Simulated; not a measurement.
SnO₂: the change of pressure and energy above lowest point with volume per atom

Equation of state of a cubic crystal from periodic Kohn-Sham density functional theory without spin; pressure corrected for the finite basis. The results are calculated, by a development build.

Cell of the first row (space group Fm-3m, No. 225):
```
cell vectors (Å)
   0.0000     2.5189     2.5189
   2.5189     0.0000     2.5189
   2.5189     2.5189     0.0000
atoms (fractions of the cell vectors)
Sn  0.00000  0.00000  0.00000
O   0.25000  0.25000  0.25000
O   0.75000  0.75000  0.75000
```

Settings of every row: formula SnO2; structure type fluorite; functional PBE; spin treatment none; k mesh 19x19x19; occupation method fermi-dirac; occupation width 0.061225619 eV; wave cutoff 700 eV; datasets hard PAW; density cutoff ratio 4.

Limits: a cubic model structure, not a phase known at ambient conditions; the SCF threshold is loose for a stress in some rows.

```
row  volume per atom (Å³)  pressure (GPa)  energy above lowest point (meV/atom)
  1                10.655          13.373                                  26.6
  2                10.882           8.359                                 11.29
  3                11.109               ?                                     ?
  4                11.335          -0.037                                     0
  5                11.562          -3.516                                  2.56
  6                11.789          -6.621                                  9.78
  7                12.016          -9.398                                 21.15
```

Question: what pressure and energy above lowest point should row 3 give?

Worked fit of pressure. Take u = (V_r/V)^(2/3) − 1 with V_r = 11.448 Å³ an atom, which is twice the finite (Eulerian) strain; such expansions in the strain, on which the Birch-Murnaghan equation of state is built, carry the rest volume and the bulk modulus. The shown rows have u = 0.04902, 0.03438, 0.00664, -0.00658, -0.01938, -0.03177. Least squares give pressure = −1.8237 + 266.059 × u + 890.94 × u² GPa; a straight line predicts inner rows, each left out in turn, worse (root mean square 0.57 against 0.032 GPa). The rows lie off it by 0.014, -0.017, -0.019, 0.020, 0.024, -0.021 (root mean square 0.019 GPa). The pressure vanishes at u = 0.0067, or V = 11.33 Å³ an atom, and there the bulk modulus at fixed shape and fractions is B = −V dP/dV = (2/3)(1 + u) dP/du = 187 GPa. The withheld row has u = 0.02024, so the fit gives −1.8237 + 266.059 × (0.02024) + 890.94 × (0.02024)² = 3.926 GPa.

The calculation gave 3.904 GPa. The fit lies 0.022 GPa (0.097 % of the column's range) above it; its largest miss of a shown row is 0.024 GPa.

Worked fit of energy above lowest point. Take u = (V_r/V)^(2/3) − 1 with V_r = 11.448 Å³ an atom, which is twice the finite (Eulerian) strain; such expansions in the strain, on which the Birch-Murnaghan equation of state is built, carry the rest volume and the bulk modulus. The shown rows have u = 0.04902, 0.03438, 0.00664, -0.00658, -0.01938, -0.03177. Least squares give energy above lowest point = 0.654 − 194.62 × u + 14410.1 × u² + 7287 × u³ meV/atom; a parabola predicts inner rows, each left out in turn, worse (root mean square 0.15 against 0.0067 meV/atom). All shown rows lie on it to the printed digit. Its lowest point lies at u = 0.0067, or V = 11.33 Å³ an atom, and the curvature there gives the bulk modulus at fixed shape and fractions, B = (4/9)(1 + u)² E″(u)/V = 185 GPa. The withheld row has u = 0.02024, so the fit gives 0.654 − 194.62 × (0.02024) + 14410.1 × (0.02024)² + 7287 × (0.02024)³ = 2.68 meV/atom.

The calculation gave 2.68 meV/atom. The fit meets it to the printed digit.
